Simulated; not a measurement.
Theory: DFT PBE, scalar-relativistic, plane waves, PAW. Settings: cutoff 420 eV, Γ-centred meshes spaced at most about 0.3 Å⁻¹ (2π included), Gaussian smearing. No spin polarisation.

Temperature and zero-point effects are left out.

Two relaxed structures of Na4ICl3:

A. Space group I4/mmm (No. 139), tetragonal, a = 5.988 Å, c = 11.770 Å. Na on a site of symmetry mmm is surrounded by 4 Cl at 2.94–2.99 Å and 2 I at 2.99 Å; Na on a site of symmetry 4mm has 1 Cl at 2.74 Å, 4 Cl at 3.00 Å and 1 I at 3.14 Å; around I lie 6 Na at 2.99–3.14 Å; around Cl on a site of symmetry 4/mmm lie 2 Na at 2.74 Å and 4 Na at 2.99 Å; around Cl on a site of symmetry -4m2 lie 6 Na at 2.94–3.00 Å.

B. Space group I-42m (No. 121), tetragonal, a = 6.529 Å, c = 12.680 Å. Na is surrounded by 3 Cl at 2.71–2.74 Å and 1 I at 3.06 Å; I is surrounded by 4 Na at 3.06 Å; around Cl on a site of symmetry -4 lie 4 Na at 2.74 Å; Cl on a site of symmetry -42m is surrounded by 4 Na at 2.71 Å.

Question: Which is lower in energy, and by how much?

Answer: A is lower, by 30 meV/atom. A has I and Cl ordered on rock salt sites, space group I4/mmm (No. 139), 26.4 Å³/atom and a gap of 4.36 eV on its mesh; B has I and Cl ordered on zinc blende sites, space group I-42m (No. 121), 33.8 Å³/atom and a gap of 3.96 eV. Counting Cl or I atoms around Na (for each partner element, those within 1.25 times its shortest distance or 1.15 times the sum of covalent radii, where it is the nearest in units of that sum or under 1.3), A has Na 6 and B has Na 4. The denser one is the lower, and pressure would at first widen the difference. Both come from invented guesses. The lowest form computed isn't among them: it has I and Cl ordered on rock salt sites, space group Cmmm (No. 65), 26.1 Å³/atom and lies 7 meV/atom below the best shown.

These runs have no spin–orbit coupling, which can matter for I. Kohn–Sham gaps at this level usually fall short of measured ones. The missing spin–orbit coupling can work the other way here. Cells relaxed within their symmetry can be saddle points. Some types were kept out of the candidates beforehand, so the set may lack a known form.
